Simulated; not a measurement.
## Calculated with an electronic-structure code: EuO, settings compared

input.yaml:

```yaml
crystal:
  lattice:
    - [2.54590789, 2.54590789, 0.0]
    - [-2.54590789, 2.54590789, 0.0]
    - [0.0, 0.0, 5.09181578]
  atoms:
    - { symbol: Eu, position: [0.0, 0.0, 0.0], spin: 6.7 }
    - { symbol: Eu, position: [0.5, 0.5, 0.5], spin: 6.7 }
    - { symbol: O, position: [0.0, 0.0, 0.5] }
    - { symbol: O, position: [0.5, 0.5, 0.0] }
kpoints:
  mp_grid: { grid: [5, 5, 4], shift: [0, 0, 0] }
magnetization:
  spin_polarized: true
scf:
  occupations: { method: fermi_dirac }
hamiltonian:
  pseudopotentials: { kind: paw }
  xc: pbe
  hubbard:
    projectors: all-electron-ortho-atomic
    sites: [{ species: Eu, l: f, u_eff: 2.46 }]
basis:
  ecutwfc: 420
output:
  forces: true
  stress: true
  eigenvalues: true
  write_density: true
  write_potential: true
  elf: true
  volumetric_format: npy
```

The command:

```bash
dft run input.yaml --threads 1 --pin off --max-ram 2560MiB --backend cpu --events-out ev --progress --plain --runs-dir out
```

Origin of the cell: a known structure type with other elements, at an estimated volume, so it need not be a known compound.

The smearing width isn't typed, so it takes its default of 0.1 eV.

Output of this run (shortened):

```
SCF iter   1: F=—  HF=-18673.874259 eV  Δρ=7.19e-2  dr2=1.16e1  dr2_m=7.56e-1  M=13.632 μB ∫|m|=13.730 μB  defer=19
SCF iter   2: F=—  HF=-18672.532951 eV  Δρ=3.86e-2  dr2=2.91e0  dr2_m=3.75e-1  M=13.702 μB ∫|m|=13.871 μB
SCF iter   3: F=—  HF=-18672.952862 eV  Δρ=2.07e-2  dr2=4.51e-1  dr2_m=6.35e-2  M=13.826 μB ∫|m|=14.115 μB
SCF iter   4: F=—  HF=-18673.486253 eV  Δρ=8.84e-3  dr2=1.20e-1  dr2_m=7.72e-3  M=13.981 μB ∫|m|=14.358 μB
SCF iter   5: F=—  HF=-18673.504963 eV  Δρ=3.64e-3  dr2=3.69e-2  dr2_m=7.38e-4  M=13.999 μB ∫|m|=14.422 μB
[… 6 lines left out …]
SCF iter   3: F=—  HF=-18673.522047 eV  Δρ=1.46e-4  dr2=2.61e-5  dr2_m=3.95e-6  M=13.986 μB ∫|m|=14.394 μB
SCF iter   4: F=—  HF=-18673.522041 eV  Δρ=1.11e-4  dr2=1.28e-5  dr2_m=3.12e-6  M=13.986 μB ∫|m|=14.394 μB
SCF iter   5: F=—  HF=-18673.522042 eV  Δρ=1.05e-4  dr2=3.82e-6  dr2_m=1.80e-6  M=13.986 μB ∫|m|=14.394 μB
SCF iter   6: F=—  HF=-18673.522043 eV  Δρ=2.49e-5  dr2=1.07e-6  dr2_m=1.44e-9  M=13.986 μB ∫|m|=14.395 μB
SCF iter   7: F=-18673.522042 eV  HF=-18673.522042 eV  Δρ=3.41e-6  dr2=1.03e-8  dr2_m=2.86e-9  M=13.986 μB ∫|m|=14.395 μB
SCF 1 converged in 7 iterations: F = -18673.522042 eV  dr2 = 1.03e-8
SCF converged after 16 iterations (9 of them in the search for the orbital order of the open f shells)
Magnetization: 13.9862 μB (29.9931 up, 16.0069 down)
Absolute magnetization: 14.3947 μB (∫|ρ↑−ρ↓|, with the PAW one-centre terms)
Spin contamination: 0.0315 ħ² per cell (⟨S²⟩ above its minimum at these occupations)
Per-site moments (μB) at R_I (Å): [(6.669359, 1.050187), (6.669359, 1.050187), (-0.086443, 1.050187), (-0.086443, 1.050187)]
Free energy (F): -18673.522042 eV
Harris-Foulkes:  -18673.522042 eV  (|F-HF|=3.64e-9)
Internal energy: -18673.479400 eV  (E = F + TS)
E sigma→0 (E₀):  -18673.500721 eV
Entropy (-TS):   -0.042643 eV (-10.661 meV/atom)
Fermi energy:    14.205404 eV
--- Per-component energies (eV) ---
  E_band       = 141.151689
  E_kinetic    = 1062.025971
  E_local      = -3839.367825  (includes V_loc(G=0)·N_el)
  E_nonlocal   = 1038.694112
  E_hartree    = 1505.093368
  E_xc         = -508.169038
  E_vxc        = -602.147437  (∫ρ·V_xc dr)
  E_hubbard    = 0.448436  (on-site DFT+U / exact-exchange correction)
  E_vhub       = -16.005486  (the Hubbard potential's part of the band-sum identity)
  E_paw        = -13089.585790  (= ΣΔE_a)
  E_vpaw       = -512.239007  (= ΣTr[D̂ρ^β])
  E_aug_tail   = 0.004865  (compensation charges beyond the density's cutoff)
  E_ewald      = -4842.623500
  E_smearing   = -0.042643  (= −TS)
[… 3 lines left out …]
  atom   1  Eu     0.000000     0.000000     0.000000
  atom   2  Eu    -0.000000     0.000000    -0.000000
  atom   3  O     -0.000000    -0.000000     0.000000
  atom   4  O     -0.000000    -0.000000     0.000000
  max |Σ_I F_I| component: 0.0 eV/Å
--- Stress (GPa, compression-positive) ---
        1.270089       0.000000       0.000000
       -0.000000       1.270089       0.000000
        0.000000       0.000000       1.186498
  P = ⅓ Tr σ = 1.2422 GPa (12.422 kbar)
Occupation matrices written to <dir>
```

The same input was run again with these changes:

1. `hamiltonian.xc` pbe → revpbe
2. `scf.occupations.method` fermi_dirac → gaussian; `scf.occupations.width` default → 0.01
3. `kpoints.mp_grid.shift` [0, 0, 0] → [0.5, 0.5, 0.5]
4. `kpoints.mp_grid.grid` [5, 5, 4] → [0, 5, 4]; `scf.max_iter` default → 75

| run | end | SCF iterations | P (GPa) | max force component (eV/Å) | moment (μB) | ΔE(σ→0) (meV/atom) |
| --- | --- | --- | --- | --- | --- | --- |
| base | converged | 16 | 1.24 | 0.000 | 13.99 | 0 |
| 1 | converged | 16 | 3.95 | 0.000 | 14.00 | – |
| 2 | converged | 16 | 1.23 | 0.000 | 14.00 | -0.24 |
| 3 | converged | 16 | 1.29 | 0.000 | 13.99 | 0.52 |
| 4 | input refused | 0 | – | – | – | – |

Energies are compared only where functional, datasets, charge and starting cell are the same.

Caveats of the base run: no spin-orbit coupling, though heavy elements are present; one start, so the magnetic state may not be the lowest; the k mesh is coarse if the cell is a metal.

Run 1: forces of this functional can be a tenth off on datasets made under PBE.

The base run took 18 s on 1 thread of Arm Neoverse V2, with other jobs on the host, peak memory 0.41 GiB, from the program's own first density.
